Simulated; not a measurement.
## Gap and volume across the wurtzite alloy of GaAs and AlAs

Calculated with an electronic-structure code (density functional theory, PAW, plane waves); no spin–orbit coupling unless a column names it. Quasirandom supercells of 96 atoms; x is the share of AlAs. The table shows one arrangement for each x. Cell lengths and atoms (angles held) relaxed with PBEsol at the single k point (¼, ¼, ¼) without its symmetry partners; gaps are single points at Γ of the supercell, onto which other points of the small cell's zone fold.

```tsv
x	volume per atom (Å³)	HSE06 gap (eV)
0.125	22.67	1.53
0.250	22.69	1.67
0.500	22.74	1.87
0.688	22.78	2.08
0.812	22.79	2.27
0.938	22.82	2.37
```

Question: Cells of this size of pure GaAs and AlAs have HSE06 gaps of 1.42 and 2.45 eV. What bowing b fits E(x) = (1 − x)E₀ + xE₁ − b·x(1 − x) to the rows shown?

Answer: With Δ the straight line less the computed gap and w = x(1 − x):

| x | line (eV) | Δ (eV) | w |
| --- | --- | --- | --- |
| 0.125 | 1.55 | 0.02 | 0.109 |
| 0.250 | 1.68 | 0.01 | 0.188 |
| 0.500 | 1.94 | 0.06 | 0.250 |
| 0.688 | 2.13 | 0.05 | 0.215 |
| 0.812 | 2.26 | -0.01 | 0.153 |
| 0.938 | 2.39 | 0.02 | 0.058 |

Least squares gives b = ΣwΔ/Σw² = 0.029/0.182 = 0.16 eV, with a residual of 0.02 eV (rms). Point by point Δ/w lies between -0.09 and 0.26 eV, so one b is only an average.

Question: Estimate the HSE06 gap and the volume of a cell at x = 0.375.

Answer: The fit gives (1 − 0.375) × 1.42 + 0.375 × 2.45 − (0.16) × 0.234 = 1.77 eV. A straight line through the volumes, 22.65 + 0.18·x, gives 22.72 Å³. The run gave 1.75 eV and 22.71 Å³ per atom.

The gap widens with every step in Al content, while the volume barely changes. Ga and Al are close in size because the filled 3d shell of Ga screens its nuclear charge poorly and contracts the atom. Lattice strain is therefore unlikely to drive the trend. The cause is chemical: the Ga 4s level lies deeper than Al 3s, so replacing Ga by Al raises the s-like conduction states, while the mainly As 4p valence edge moves down more modestly.

The close size match also fits the weak bowing. Downward curvature is clearest in the middle of the range, where the run at x = 0.375 also falls below the straight line; the row at x = 0.812 lies slightly above it. The data thus support a small average bowing, but not a composition-dependent one. The conduction edge probably changes from Γ-like s character to states derived from other valleys towards AlAs, so the fitted b should not be read as the bowing of the direct Γ transition.

Timing: 21 timed runs behind this (inputs of 96 atoms) took 7.3 s to 2.1 min of wall time each (median 12 s), on one NVIDIA GB300 or H100 GPU, with 8 to 11 threads of AMD EPYC 7R13 or Arm Neoverse V2. Launch command of the longest: `dft run in.yaml --threads 8 --pin off --max-ram 118750MiB --runs-dir r --events-out ev --progress --plain --backend cuda --devices 0,`. The hosts were shared, and the program was a development build.
